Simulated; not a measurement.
Al4SbP3 as one 8-atom ordering (P-43m) on the zincblende lattice at its r2SCAN geometry, run in a plane-wave code at 2 levels of theory. No spin polarisation and no zero-point or thermal motion; the cell was built from a prototype and may be hypothetical.

The HSE06 input:
```yaml
crystal:
  lattice:
    - [5.6504012565, 0.0, 0.0]
    - [0.0, 5.6504012565, 0.0]
    - [0.0, 0.0, 5.6504012565]
  atoms:
    - { symbol: P, position: [0.5, 0.0, 0.0] }
    - { symbol: Al, position: [0.2369748488, 0.7630251512, 0.7630251512] }
    - { symbol: P, position: [0.0, 0.5, 0.0] }
    - { symbol: Al, position: [0.7630251512, 0.2369748488, 0.7630251512] }
    - { symbol: P, position: [0.0, 0.0, 0.5] }
    - { symbol: Al, position: [0.7630251512, 0.7630251512, 0.2369748488] }
    - { symbol: Sb, position: [0.5, 0.5, 0.5] }
    - { symbol: Al, position: [0.2369748488, 0.2369748488, 0.2369748488] }
kpoints:
  mp_grid: { grid: [4, 4, 4] }
  band_path:
    path: [[0.0, 0.0, 0.0], [0.0, 0.5, 0.0], [0.5, 0.5, 0.0], [0.5, 0.5, 0.5]]
    npoints: 1
hamiltonian:
  xc: hse06
scf:
  occupations: { method: fixed }
  n_extra_bands: 6
output:
  forces: true
  stress: true
  eigenvalues: true
  write_density: true
  write_potential: true
  elf: true
  volumetric_format: npy
```

Main results, then, where recorded, the levels near the gap in eV from the Fermi energy (columns number the bands from 0), one row a point of the path (Γ, X, M, R):
```
Crystal: 8 atoms, lattice volume = 180.401 Å³
Symmetry: 24 space group operations
Space group: P-43m (ITA 215)
```
```
Basis set: ecut = 420 eV, 3575 PW (Γ)
Bands: 27, of which v1, the nominal top of the filled ones, is band 21 counted from 1 (20 counted from 0)
k-points: 10 of 64 (time reversal used)
Exchange kernel: α = 0.2500, screened, ω = 0.2079 Å⁻¹, Wigner–Seitz truncation, v(0) = 1046.5679 eV·Å³, q-mesh 4×4×4
hybrid outer 1: dexx = +1.390e-2 eV, tail = 2.31e-5 eV
hybrid outer 2: dexx = +6.658e-7 eV, tail = 7.28e-9 eV, Δε = 7.98e-4 eV, ΔF = 7.29e-4 eV/Å
Free energy (F): -10912.980065 eV
Fermi energy:    5.107243 eV
--- Forces (eV/Å), atoms counted from 1 ---
  atom   1  P       0.00000      0.00000      0.00000
  atom   2  Al      0.00442    -0.00442    -0.00442
  atom   3  P       0.00000      0.00000      0.00000
  atom   4  Al    -0.00442      0.00442    -0.00442
  atom   5  P       0.00000      0.00000      0.00000
  atom   6  Al    -0.00442    -0.00442      0.00442
  atom   7  Sb      0.00000      0.00000      0.00000
  atom   8  Al      0.00442      0.00442      0.00442
--- Stress (GPa, compression-positive) ---
       -0.195998       0.000000       0.000000
        0.000000      -0.195998       0.000000
        0.000000       0.000000      -0.195998
  P = ⅓ Tr σ = -0.1960 GPa (-1.960 kbar)
```
```tsv
band_17	band_18	band_19	band_20	band_21	band_22	band_23
-2.483	0.000	0.000	0.000	1.205	2.193	2.193
-1.989	-1.989	-1.113	-1.113	2.958	3.038	3.968
-1.775	-1.363	-0.651	-0.651	3.763	3.763	4.027
-1.320	-0.310	-0.310	-0.310	2.684	2.684	2.684
```

The HSE06 gap is direct at Γ: 1.20 eV.

Q: Another run on the same cell gave
```
Basis set: ecut = 420 eV, 3575 PW (Γ)
Bands: 27, of which v1, the nominal top of the filled ones, is band 21 counted from 1 (20 counted from 0)
k-points: 10 of 64 (time reversal used)
hybrid outer 1: dexx = +2.376e-2 eV, tail = 3.89e-5 eV
hybrid outer 2: dexx = +3.503e-6 eV, tail = 1.30e-8 eV, Δε = 1.58e-3 eV, ΔF = 1.20e-3 eV/Å
Free energy (F): -10913.381346 eV
Fermi energy:    4.769640 eV
--- Forces (eV/Å), atoms counted from 1 ---
  atom   1  P       0.00000      0.00000      0.00000
  atom   2  Al      0.00493    -0.00493    -0.00493
  atom   3  P       0.00000      0.00000      0.00000
  atom   4  Al    -0.00493      0.00493    -0.00493
  atom   5  P       0.00000      0.00000      0.00000
  atom   6  Al    -0.00493    -0.00493      0.00493
  atom   7  Sb      0.00000      0.00000      0.00000
  atom   8  Al      0.00493      0.00493      0.00493
--- Stress (GPa, compression-positive) ---
       -0.306997       0.000000       0.000000
        0.000000      -0.306997       0.000000
        0.000000       0.000000      -0.306997
  P = ⅓ Tr σ = -0.3070 GPa (-3.070 kbar)
```
```tsv
band_17	band_18	band_19	band_20	band_21	band_22	band_23
-2.517	0.000	0.000	0.000	1.855	2.851	2.851
-2.026	-2.026	-1.139	-1.139	3.625	3.709	4.653
-1.801	-1.388	-0.666	-0.666	4.445	4.445	4.701
-1.344	-0.315	-0.315	-0.315	3.343	3.343	3.343
```
Which level of theory and mesh gave it?

A: It is PBE0, judged by the exchange loop and the size of the gap (a near hybrid could fit too), on 4×4×4; the blocks that differ from the first input, but for the band path:
```yaml
hamiltonian:
  xc: pbe0
```
The PBE0 gap is direct at Γ: 1.85 eV. The mean stress, -0.3 GPa, is small, and the program warns that its thresholds are loose for a hybrid's stress.

Totals of different functionals can't be compared.

Spin-orbit coupling is left out, which matters wherever the heavy atoms make up the band edges.

The meshes of the hybrids are coarse, so their gaps aren't converged to the digits shown.

Wall times with 8 atoms in the input: PBE band structure, 10 s; PBE relaxation, 22 s; r2SCAN relaxation, 32 s; PBE0 single point, 3.1 min; HSE06 single point, 3.2 min. They ran on 4 threads of Intel Xeon at 2.5 GHz (Skylake/Cascade Lake). Launch command: `dft run input.yaml --threads 4 --pin off --max-ram 6451MiB --backend cpu --events-out ev --progress --plain --runs-dir out`. The times give a sense of scale, and aren't a controlled comparison. The hosts were shared, so the times are rough. The program was a development build.
